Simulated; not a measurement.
**TiAs under changes of volume**

One of the cells (16.301 Å³/atom); the others are scaled copies at fixed shape and fractional positions:

```
Ti As
1.0
     3.19461    0.00000    0.00000
     0.00000    3.19461    0.00000
     0.00000    0.00000    3.19461
Ti As
1 1
Direct
  0.50000 0.50000 0.50000
  0.00000 0.00000 0.00000
```

The cell was built by a generator and needn't be a form met in nature.

* Program: an electronic-structure code
* Functional: PBE
* Potentials or basis: built-in PAW
* Cutoff: 420 eV (not typed: the program's choice for these potentials)
* k mesh: 8 × 8 × 8
* Occupations: fermi-dirac, width 0.05 eV
* Spin: no spin polarisation

| volume (Å³/atom) | energy over the lowest point (meV/atom) | pressure (GPa) |
| --- | --- | --- |
| 15.323 | ? | ? |
| 15.649 | 9.27 | 5.1 |
| 15.975 | 1.98 | 2.3 |
| 16.301 | 0.00 | -0.2 |
| 16.627 | 2.79 | -2.4 |
| 16.953 | 9.89 | -4.4 |
| 17.279 | 20.86 | -6.2 |

Question: What does the run at 15.323 Å³/atom give?

Answer: Energy over the lowest point 22.47 meV/atom; pressure 8.2 GPa.

Worked out: A Birch-Murnaghan fit of order 3 (a polynomial in V^(-2/3)) to the other rows has its minimum at 16.27 Å³/atom with B0 = V·E''(V) = 118 GPa and B' = 4.2. It gives 22.46 meV/atom at 15.323 Å³/atom, against the run's 22.47, and -dE/dV = 8.0 GPa, against 8.2.

Energies are extrapolated to zero smearing.

Cost: 7 timed runs behind this (PBE single point; inputs of 2 atoms) took 0.9 to 0.94 s of wall time each (median 0.94 s), on one thread of Intel Xeon at 2.3 GHz. Launch command: `dft run input.yaml --threads 1 --pin off --max-ram 3584MiB --backend cpu --events-out ev --progress --plain --runs-dir out`. The hosts were shared with other jobs. The program was a development build.
